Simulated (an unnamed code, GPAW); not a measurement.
## A script for BiTeBr (PBE in single-zeta orbitals)

These are simulated results from GPAW 26.7.0, not measurements. The cell was built from a prototype and was relaxed with r2SCAN in plane waves (unnamed code). It may be hypothetical. It is a single sheet, repeated along a and b, with vacuum along c. All runs are without spin polarisation.

In-plane lattice: a = 4.321 Å, b = 4.321 Å, γ = 120.0°; thickness between the outer nuclei 3.55 Å. Bi is surrounded by 3 Te at 3.04 Å and 3 Br at 3.08 Å; Te is surrounded by 3 Bi at 3.04 Å; Br is surrounded by 3 Bi at 3.08 Å.

The basis is minimal: single zeta, one radial function for each shell that the log's basis lists. It describes the filled bands fairly and the empty ones poorly.

Input script:

```python
import json
from ase import Atoms
from gpaw import GPAW, PW, FermiDirac

atoms = Atoms(['Bi', 'Te', 'Br'],
              cell=[[4.320666, 0.0, 0.0], [-2.160333, 3.741807, -0.0], [0.0, -0.0, 30.527328]],
              scaled_positions=[[0.0, -0.0, 0.295652], [0.333333, 0.666667, 0.352478], [0.666667, 0.333333, 0.236324]],
              pbc=True)
calc = GPAW(mode='lcao', basis='sz(dzp)', h=0.2, xc='PBE', kpts={'size': (6, 6, 1), 'gamma': True},
            occupations=FermiDirac(0.02), maxiter=100, legacy_gpaw=True, txt='gpaw.txt')
atoms.calc = calc
res = {'energy': atoms.get_potential_energy(force_consistent=True)}
res['electrons'] = calc.get_number_of_electrons()
res['k'] = calc.get_ibz_k_points().tolist()
res['levels'] = [calc.get_eigenvalues(kpt=i).tolist() for i in range(len(res['k']))]
points = [[0.0, 0.0, 0.0], [0.5, 0.0, 0.0], [0.333333, 0.333333, 0.0], [-0.098958, 0.197917, 0.0]]
bands = calc.fixed_density(kpts=points, symmetry='off', txt='bands.txt')
res['points'] = [bands.get_eigenvalues(kpt=i).tolist() for i in range(len(points))]
json.dump(res, open('results.json', 'w'))
print('free energy (eV):', round(res['energy'], 5))
```

Command: `python run.py`.

The log gpaw.txt, trimmed of paths, versions and times, then the last line on the terminal. An iter line gives the energy in eV and the logarithms of the changes of orbitals (plane waves alone) and density (c: converged):

```
___ ___ ___ _ _ _
 |   |   |_  | | | |

 | | | | | . | | | |

 |__ |  _|___|_____|  26.7.0
 |___|_|

Input parameters:
  basis: sz(dzp)
  h: 0.2
  kpts: {gamma: True,
         size: (6, 6, 1)}
  maxiter: 100
  mode: lcao
  occupations: {fixmagmom: False,
                name: fermi-dirac,
                width: 0.02}
  xc: PBE

System changes: positions, numbers, cell, pbc, initial_charges, initial_magmoms

Initialize ...

species:
  Bi:
    name:    Bismuth
    Z:       83.0
    valence: 15
    core:    68
    charge:  0.0  # [|e|]
    compensation charges:
      type: gauss
      rc: 0.38  # [Å]
      lmax: 2
    cutoffs:
      filter: 2.23  # [Å]
      core: 2.33  # [Å]
    projectors
    | kind |    occ | energy [eV] | rcut [Å] |

    |------|--------|-------------|----------|

    |   6s |  2.000 |     -14.385 |    1.286 |

    |   6p |  3.000 |      -4.580 |    1.275 |

    |   5d | 10.000 |     -27.119 |    1.349 |

    |    s |        |      12.827 |    1.286 |

    |    p |        |      22.631 |    1.275 |

    |    d |        |       0.093 |    1.349 |

    LCAO basis set for Bi:
      Name: sz(dzp)
      Number of radial functions: 3
      Number of spherical harmonics: 9
        l=0, rc=6.4219 Bohr: 6s-sz confined orbital
        l=1, rc=8.9531 Bohr: 6p-sz confined orbital
        l=2, rc=4.2344 Bohr: 5d-sz confined orbital
      Number of RI-basis functions 0

  Te:
    name:    Tellurium
    Z:       52.0
    valence: 6
    core:    46
    charge:  0.0  # [|e|]
    compensation charges:
      type: gauss
      rc: 0.36  # [Å]
      lmax: 2
    cutoffs:
      filter: 2.09  # [Å]
      core: 3.17  # [Å]
    projectors
    | kind |    occ | energy [eV] | rcut [Å] |

    |------|--------|-------------|----------|

    |   5s |  2.000 |     -15.089 |    1.180 |

    |   5p |  4.000 |      -5.955 |    1.196 |

    |    s |        |      12.123 |    1.180 |

    |    p |        |      21.256 |    1.196 |

    |    d |        |       0.000 |    1.238 |

    LCAO basis set for Te:
      Name: sz(dzp)
      Number of radial functions: 2
      Number of spherical harmonics: 4
        l=0, rc=6.2500 Bohr: 5s-sz confined orbital
        l=1, rc=8.0156 Bohr: 5p-sz confined orbital
      Number of RI-basis functions 0

  Br:
    name:    Bromine
    Z:       35.0
    valence: 7
    core:    28
    charge:  0.0  # [|e|]
    compensation charges:
      type: gauss
      rc: 0.35  # [Å]
      lmax: 2
    cutoffs:
      filter: 1.98  # [Å]
      core: 2.38  # [Å]
    projectors
    | kind |    occ | energy [eV] | rcut [Å] |

    |------|--------|-------------|----------|

    |   4s |  2.000 |     -20.121 |    1.111 |

    |   4p |  5.000 |      -7.861 |    1.111 |

    |    s |        |       7.091 |    1.111 |

    |    p |        |      19.351 |    1.111 |

    |    d |        |       0.000 |    1.111 |

    LCAO basis set for Br:
      Name: sz(dzp)
      Number of radial functions: 2
      Number of spherical harmonics: 4
        l=0, rc=5.3594 Bohr: 4s-sz confined orbital
        l=1, rc=6.8125 Bohr: 4p-sz confined orbital
      Number of RI-basis functions 0

Reference energy: -840541.314116  # eV

Spin-paired calculation

Convergence criteria:
 Maximum [total energy] change in last 3 cyles: 0.0005 eV / valence electron
 Maximum integral of absolute [dens]ity change: 0.0001 electrons / valence electron
 Maximum integral of absolute [eigenst]ate change: 4e-08 eV^2 / valence electron
 Maximum number of scf [iter]ations: 100
 (Square brackets indicate name in SCF output, whereas a 'c' in
 the SCF output indicates the quantity has converged.)

Symmetries present (total): 1

  ( 1  0  0)
  ( 0  1  0)
  ( 0  0  1)

36 k-points: 6 x 6 x 1 Monkhorst-Pack grid + [1/12,1/12,0.000000]
20 k-points in the irreducible part of the Brillouin zone
       k-points in crystal coordinates                weights
   0:     0.00000000    0.00000000    0.00000000          1/36
   1:     0.00000000    0.16666667    0.00000000          2/36
   2:     0.00000000    0.33333333    0.00000000          2/36
   3:     0.00000000    0.50000000    0.00000000          1/36
   4:     0.16666667   -0.33333333    0.00000000          2/36
   5:     0.16666667   -0.16666667    0.00000000          2/36
   6:     0.16666667    0.00000000    0.00000000          2/36
   7:     0.16666667    0.16666667    0.00000000          2/36
   8:     0.16666667    0.33333333    0.00000000          2/36
   9:     0.16666667    0.50000000    0.00000000          2/36
          ...
  19:     0.50000000    0.50000000    0.00000000          1/36

Wave functions: LCAO
  Diagonalizer: Serial LAPACK
  Atomic Correction: dense with blas
  Data-type: complex

Occupation numbers: Fermi-Dirac:
  width: 0.0200  # eV

Eigensolver
   LCAO using direct dense diagonalizer

Densities:
  Coarse grid: 20*20*152 grid
  Fine grid: 40*40*304 grid
  Total Charge: 0.000000

Density mixing:
  Method: separate
  Backend: msr1
  Linear mixing parameter: 0.05
  old densities: 10
  Width of damping distribution: 1.1
  Damping of long wavelength oscillations: 20

Hamiltonian:
  XC and Coulomb potentials evaluated on a 40*40*304 grid
  Using the PBE Exchange-Correlation functional
  Interpolation: tri-quintic (5. degree polynomial)
  Poisson solver: FastPoissonSolver using
    Stencil: 8*3+1=25 point O(h^6) finite-difference Laplacian
    FFT axes: [np.int64(0), np.int64(1), np.int64(2)]
    FST axes: []

XC parameters: PBE with 2 nearest neighbor stencil

Total number of cores used: 1

Number of atoms: 3
Number of atomic orbitals: 17
Number of bands in calculation: 17
Number of valence electrons: 28
Bands to converge: occupied
Positions:
   0 Bi     0.000000    0.000000    9.025466    ( 0.0000,  0.0000,  0.0000)
   1 Te    -0.000002    2.494539   10.760212    ( 0.0000,  0.0000,  0.0000)
   2 Br     2.160335    1.247268    7.214340    ( 0.0000,  0.0000,  0.0000)

Unit cell:
           periodic     x           y           z      points  spacing
  1. axis:    yes    4.320666    0.000000    0.000000    20     0.1871
  2. axis:    yes   -2.160333    3.741807   -0.000000    20     0.1871
  3. axis:    yes    0.000000   -0.000000   30.527328   152     0.2008

  Lengths:   4.320666   4.320666  30.527328
  Angles:   90.000000  90.000000 119.999997

Effective grid spacing dv^(1/3) = 0.2010

iter:   1    -8.413742        c
iter:   2    -8.282875        c -1.29
iter:   3    -7.866113        c -1.33
iter:   4    -7.873615        c -1.91
iter:   5    -7.846027        c -1.86
iter:   6    -7.837147        c -2.17
iter:   7    -7.836826c       c -2.91
iter:   8    -7.836806c       c -3.39
iter:   9    -7.836804c       c -4.18c

Converged after 9 iterations.

Energy contributions relative to reference atoms: (reference = -840541.314116)

Kinetic:        +89.382463
Potential:      -83.126028
External:        +0.000000
XC:             -14.096950
Entropy (-ST):   -0.000000
Local:           +0.003711
SIC:             +0.000000
--------------------------
Free energy:     -7.836804
Extrapolated:    -7.836804

Showing only first 2 kpts
 Kpt  Band  Eigenvalues  Occupancy
  0    12     -4.45282    2.00000
  0    13     -4.34630    2.00000
  0    14     -2.58576    0.00000
  0    15     -1.63006    0.00000

  1    12     -4.56422    2.00000
  1    13     -4.06786    2.00000
  1    14     -1.94630    0.00000
  1    15     -1.24209    0.00000

Fermi level: -3.20447

Gap: 1.482 eV
Transition (v -> c):
  (s=0, k=5, n=13, [0.17, -0.17, 0.00]) -> (s=0, k=0, n=14, [0.00, 0.00, 0.00])
Direct/indirect transitions are different
Direct gap: 1.761 eV
Transition at: (s=0, k=0, n=13, [0.00, 0.00, 0.00])

free energy (eV): -7.8368
```

The gap in the log is over the mesh alone; results.json adds the listed points. PBE in single-zeta orbitals gives a gap of 1.46 eV. On the same cell, plane-wave PBE (unnamed code, 12×12×1 k points and the special points) gives a gap of 1.62 eV and r2SCAN a gap of 1.93 eV; on shared hosts these took about 35 and 79 core-seconds on the 3-atom cell. Spin-orbit coupling, left out in all these runs, can cut or reorder the gap by tenths of an eV, up to about 1 eV with Pb or Bi.

Spin-orbit coupling is left out; in compounds of Pb, Bi, Tl or Hg it can lower a gap by up to about 1 eV, split its edges or invert the bands.
